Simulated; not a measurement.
# Structure relaxation of SrCa2

Computed with DFT PBE, scalar-relativistic, plane waves, PAW. Cutoff 420 eV, Γ-centred k mesh, Gaussian smearing, no spin polarisation in the final step.

The start puts SrCa2 on the sites of a reported MgGa2 cell (P6_3/mmc, No. 194), with Sr in place of Mg, Ca in place of Ga, at a guessed volume.

```yaml
crystal:
  lattice:
    - [5.10421, 0.00000, 0.00000]
    - [-2.55210, 4.42037, 0.00000]
    - [0.00000, 0.00000, 8.20575]
  atoms:
    - { symbol: Sr, position: [0.00000, 0.00000, 0.25000] }
    - { symbol: Sr, position: [0.00000, 0.00000, 0.75000] }
    - { symbol: Ca, position: [0.33333, 0.66667, 0.45000] }
    - { symbol: Ca, position: [0.66667, 0.33333, 0.95000] }
    - { symbol: Ca, position: [0.33333, 0.66667, 0.05000] }
    - { symbol: Ca, position: [0.66667, 0.33333, 0.55000] }
```

Cell and atoms relax at zero pressure; the relaxation can't lower the symmetry of the start. After a coarse first stage the cell is made exact in the group found at 0.06 Å.

Energies over the elements count from the elements' standard structures at the same level, with no empirical corrections.

Task: Describe the relaxed structure.

Result: It ends in P6/mmm (No. 191). Conventional cell: a = 6.465 Å, c = 3.896 Å. Sr has 2 Sr at 3.90 Å and 12 Ca at 4.21 Å; Ca is coordinated by 5 Ca at 3.73–3.90 Å and 6 Sr at 4.21 Å.

```xyz
3
Lattice="6.4653 0.0000 0.0000 -3.2327 5.5991 0.0000 0.0000 0.0000 3.8962" Properties=species:S:1:pos:R:3 pbc="T T T"
Sr    0.0000    0.0000    1.9481
Ca    0.0000    3.7328    0.0000
Ca    3.2327    1.8664    0.0000
```

Task: What are its volume, energy, density and gap?

Result: The volume per atom is 47.01 Å³ and the density is 1.98 g/cm³. The energy over the elements is 0.06 eV/atom. The gap on the 12×12×12 mesh is 0 eV (a metal).

The final run used a 12×12×12 mesh on its 3-atom cell and 0.10 eV smearing. The k mesh leaves about 4 meV/atom of noise in metals. Symmetry constrained the relaxation, so the result can be a saddle point. The steps took of the order of 4 core-minutes in all.